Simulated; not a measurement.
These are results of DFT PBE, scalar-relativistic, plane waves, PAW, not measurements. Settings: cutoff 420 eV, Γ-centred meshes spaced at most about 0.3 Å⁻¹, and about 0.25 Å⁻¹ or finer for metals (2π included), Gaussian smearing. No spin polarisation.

Temperature and zero-point effects are left out.

Two relaxed structures of Ge₂RuW₄:

A. Space group Cmmm (No. 65), orthorhombic, a = 5.047 Å, b = 8.296 Å, c = 5.116 Å. Around Ge lie 2 Ru at 2.43 Å, 2 Ge at 2.52 Å and 8 W at 2.77–2.93 Å; Ru is surrounded by 4 Ge at 2.43 Å and 8 W at 2.85–2.91 Å; W on a site of symmetry mm2 has 1 W at 2.45 Å, 1 W at 2.66 Å, 4 Ge at 2.77 Å, 2 Ru at 2.85 Å and 6 W at 3.02–3.13 Å; W on a site of symmetry m2m has 9 W at 2.77–3.13 Å, 2 Ru at 2.91 Å and 4 Ge at 2.93 Å.

B. Space group R-3m (No. 166), trigonal, a = 4.394 Å, c = 19.294 Å. Ge has 3 Ru at 2.70 Å, 5 W at 2.71–2.80 Å, 3 W at 3.13 Å and 3 Ge at 3.14 Å; Ru has 6 Ge at 2.70 Å, 2 W at 2.76 Å and 6 W at 3.16 Å; around W on its first site lie 4 W at 2.67–2.69 Å, 4 Ge at 2.71–2.80 Å, 3 W at 3.11 Å and 3 Ru at 3.16 Å; around W on its second site lie 6 W at 2.69–2.70 Å, 1 Ge at 2.75 Å, 1 Ru at 2.76 Å, 3 W at 3.11 Å and 3 Ge at 3.13 Å.

Problem. Which would you expect to be lower, and how large is the difference?

Solution. B is lower, by 121 meV/atom. A has space group Cmmm (No. 65), 15.3 Å³/atom and no gap on its mesh; B has space group R-3m (No. 166), 15.4 Å³/atom and no gap. Counting Ru or W atoms around Ge (for each partner element, those within 1.25 times its shortest distance or 1.15 times the sum of covalent radii, where it is the nearest in units of that sum or under 1.3), A has Ge 10 and B has Ge 11. A holds Ge–Ge chains (shortest 2.52 Å); in B the shortest Ge–Ge distance is 3.14 Å. Even the lower one lies +0.12 eV/atom against the reference forms of the elements (uncorrected), so neither is stable at this level. Both come from invented guesses.

Spin–orbit coupling, which can matter for W, is left out. Cells relaxed within their symmetry can be saddle points.
